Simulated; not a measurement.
Theory: DFT PBE, scalar-relativistic, plane waves, PAW. Settings: cutoff 420 eV, Γ-centred meshes spaced at most about 0.3 Å⁻¹, and about 0.25 Å⁻¹ or finer for metals (2π included), Gaussian smearing. Spin is collinear.

Each guess is relaxed in cell and atoms at zero pressure, on a coarse mesh first where it starts far from rest and then on a converged one. The steps can't lower the symmetry of the start, but it can rise. Energies are static (0 K, no zero-point motion).

Two unrelaxed guesses for ScTi4Sn:

A.

```
CELL_PARAMETERS angstrom
0.00000 3.77512 3.77512
3.77512 0.00000 3.77512
3.77512 3.77512 0.00000
ATOMIC_POSITIONS crystal
Sc 0.50000 0.50000 0.50000
Ti 0.61900 0.12700 0.12700
Ti 0.12700 0.12700 0.12700
Ti 0.12700 0.61900 0.12700
Ti 0.12700 0.12700 0.61900
Sn 0.00000 0.00000 0.00000
```

B.

```
CELL_PARAMETERS angstrom
0.00000 3.78148 3.78148
3.78148 0.00000 3.78148
3.78148 3.78148 0.00000
ATOMIC_POSITIONS crystal
Sc 0.50000 0.50000 0.50000
Ti 0.12461 0.62616 0.12461
Ti 0.12461 0.12461 0.62616
Ti 0.12461 0.12461 0.12461
Ti 0.62616 0.12461 0.12461
Sn 0.75000 0.75000 0.75000
```

Problem. Which guess leads to the lower structure, and by how much?

Solution. B ends lower, by 1.40 eV/atom. A: F-43m at 17.9 Å³/atom → F-43m at 37.3 Å³/atom; B: F-43m at 18.0 Å³/atom → F-43m at 19.4 Å³/atom. Counting all near atoms (those within 1.25 times the shortest distance at each site; a plus sign parts nearer from farther groups), the end of A has Sc 12+6, Ti 4, Sn 4 and the end of B has Sc 16, Ti 6+6, Sn 16. End of A. Conventional cell: a = 9.634 Å. Sc has 12 Ti at 3.94 Å; Ti has 3 Ti at 2.56 Å, 1 Sn at 2.61 Å and 3 Sc at 3.94 Å; Sn is surrounded by 4 Ti at 2.61 Å. End of B. Conventional cell: a = 7.756 Å. Sc is surrounded by 12 Ti at 3.21 Å and 4 Sn at 3.36 Å; Ti is surrounded by 6 Ti at 2.68–2.80 Å, 3 Sc at 3.21 Å and 3 Sn at 3.22 Å; around Sn lie 12 Ti at 3.22 Å and 4 Sc at 3.36 Å.

Ends held by symmetry can be saddle points. Another magnetic order may lie lower.
